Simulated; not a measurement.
All numbers below come from an electronic-structure code, DFT PBE, scalar-relativistic, plane waves, PAW. Several structures of GaSn3Te3N were relaxed, and the powder pattern of one of them was computed from 10° to 70° in 2θ (λ = 1.5406 Å; lines under 1 % are left out).

Cu Kα1 powder pattern (kinematic, no thermal factors).
| 2θ (°) | relative intensity |
| --- | --- |
| 16.27 | 20 |
| 21.86 | 3 |
| 28.37 | 5 |
| 29.24 | 46 |
| 32.00 | 1 |
| 32.87 | 100 |
| 33.64 | 7 |
| 41.19 | 4 |
| 43.96 | 3 |
| 44.57 | 85 |
| 50.23 | 1 |
| 53.68 | 4 |
| 58.69 | 18 |
| 59.18 | 1 |
| 60.64 | 6 |
| 61.34 | 1 |
| 63.24 | 1 |
| 66.91 | 24 |
| 68.93 | 11 |
| 69.38 | 2 |

**Question.** Which structure gives it?
A.

Space group P6/mmm (No. 191). a = 6.287 Å, b = 6.287 Å, c = 6.103 Å, α = 90.00°, β = 90.00°, γ = 120.00°
```
atom  site  symmetry       x       y       z
  Ga    1b     6/mmm  0.0000  0.0000  0.5000
  Sn    3g       mmm  0.5000  0.0000  0.5000
  Te    3f       mmm  0.5000  0.0000  0.0000
   N    1a     6/mmm  0.0000  0.0000  0.0000
```

B.

Space group R3m:H (No. 160). a = 8.116 Å, b = 8.116 Å, c = 14.699 Å, α = 90.00°, β = 90.00°, γ = 120.00°
| atom | site | symmetry | x | y | z |
| --- | --- | --- | --- | --- | --- |
| Ga | 3a | 3m | 0.3333 | 0.6667 | 0.9146 |
| Sn | 9b | .m | 0.4807 | 0.5193 | 0.2526 |
| Te | 9b | .m | 0.5036 | 0.4964 | 0.4730 |
| N | 3a | 3m | 0.3333 | 0.6667 | 0.2145 |

C.

Space group P4/mmm (No. 123). a = 4.309 Å, b = 4.309 Å, c = 12.292 Å, α = 90.00°, β = 90.00°, γ = 90.00°
```csv
atom,site,symmetry,x,y,z
Ga,1c,4/mmm,0.5000,0.5000,0.0000
Sn,2g,4mm,0.0000,0.0000,0.1680
Sn,1d,4/mmm,0.5000,0.5000,0.5000
Te,2h,4mm,0.5000,0.5000,0.2431
Te,1b,4/mmm,0.0000,0.0000,0.5000
N,1a,4/mmm,0.0000,0.0000,0.0000
```

**Answer.** A. Its strongest line, at 2θ = 32.87°, has d = λ/(2 sin θ) = 2.722 Å and is the (2 0 0) reflection of the conventional P6/mmm cell with a = 6.287 Å, c = 6.103 Å. The others have their strongest lines at 26.0° (B); 29.3° (C).

The cells needn't be stable.
